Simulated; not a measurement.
These are results of DFT PBE, scalar-relativistic, plane waves, PAW, not measurements. All cells share a 420 eV cutoff and Γ-centred k meshes spaced about 0.3 Å⁻¹ or finer (0.25 for metals, 2π included). Collinear spin in cells that started with moments and kept them past the coarse steps, no spin elsewhere.

These are static total energies at zero pressure. All come from trial cells, and lower structures may exist.

**Question.** Order these relaxed structures of Sc₇W by energy, lowest first, with the energy over the lowest of them.
A. Space group P-6m2 (No. 187), hexagonal, a = 6.448 Å, c = 4.990 Å. Sc on a site of symmetry mm2 has 10 Sc at 3.12–3.26 Å and 2 W at 3.22 Å; Sc on a second site of symmetry mm2 is surrounded by 2 W at 3.06 Å and 10 Sc at 3.08–3.37 Å; around Sc on a site of symmetry -6m2 lie 12 Sc at 3.12–3.23 Å; around W lie 12 Sc at 3.06–3.22 Å.
B. Space group Fm-3m (No. 225), cubic, a = 8.938 Å. Around Sc on a site of symmetry m-3m lie 12 Sc at 3.16 Å; Sc on a site of symmetry mmm is surrounded by 10 Sc at 3.16 Å and 2 W at 3.16 Å; W has 12 Sc at 3.16 Å.
C. Space group P-3m1 (No. 164), trigonal, a = 3.268 Å, c = 40.535 Å. Sc on its first site has 3 W at 2.95 Å and 9 Sc at 3.27–3.30 Å; Sc on its second site has 12 Sc at 3.24–3.30 Å; Sc on its third site is surrounded by 12 Sc at 3.23–3.27 Å; W has 3 W at 2.59 Å, 3 Sc at 2.95 Å and 6 W at 3.27 Å; 4 more sites not described.
D. Space group P-6m2 (No. 187), hexagonal, a = 3.197 Å, c = 20.700 Å. Sc on a site of symmetry 3m is surrounded by 3 W at 2.93 Å and 9 Sc at 3.20–3.31 Å; Sc on a second site of symmetry 3m is surrounded by 12 Sc at 3.20–3.31 Å; Sc on a third site of symmetry 3m has 12 Sc at 3.20–3.25 Å; W is surrounded by 6 Sc at 2.93 Å and 6 W at 3.20 Å; 1 more site not described.

**Answer.** C (0 meV/atom), A (19 meV/atom), D (57 meV/atom), B (77 meV/atom). Forms: C P-3m1, moments up to 0.3 μB; A P-6m2, no spin; D P-6m2, moments up to 0.3 μB; B Fm-3m, no spin. Counting all near atoms (those within 1.25 times the shortest distance at each site; a plus sign parts nearer from farther groups; a slash parts the counts of unlike sites): C has Sc 12/3+9, W 3+3; A has Sc 12, W 12; D has Sc 12, W 12; B has Sc 12, W 12. Even the lowest lies +0.11 eV/atom against the elements.

Spin–orbit coupling, which can matter for W, is left out. Another magnetic order may lie lower. Cells relaxed within their symmetry can be saddle points. Some candidate types were left out of the draw beforehand, so a known form may be missing.

Cost: 8 of the runs behind this (PBE cell relaxation; inputs of 8 to 16 atoms) needed 4.8 s to 13 min of wall time each (median 37 s), on one thread of Intel Xeon 6975P-C (Granite Rapids). Launch command: `dft run input.yaml --threads 1 --pin off --max-ram 2560MiB --backend cpu --events-out ev --progress --plain --runs-dir out`. The hosts were shared, so the times are rough. The program was a development build.
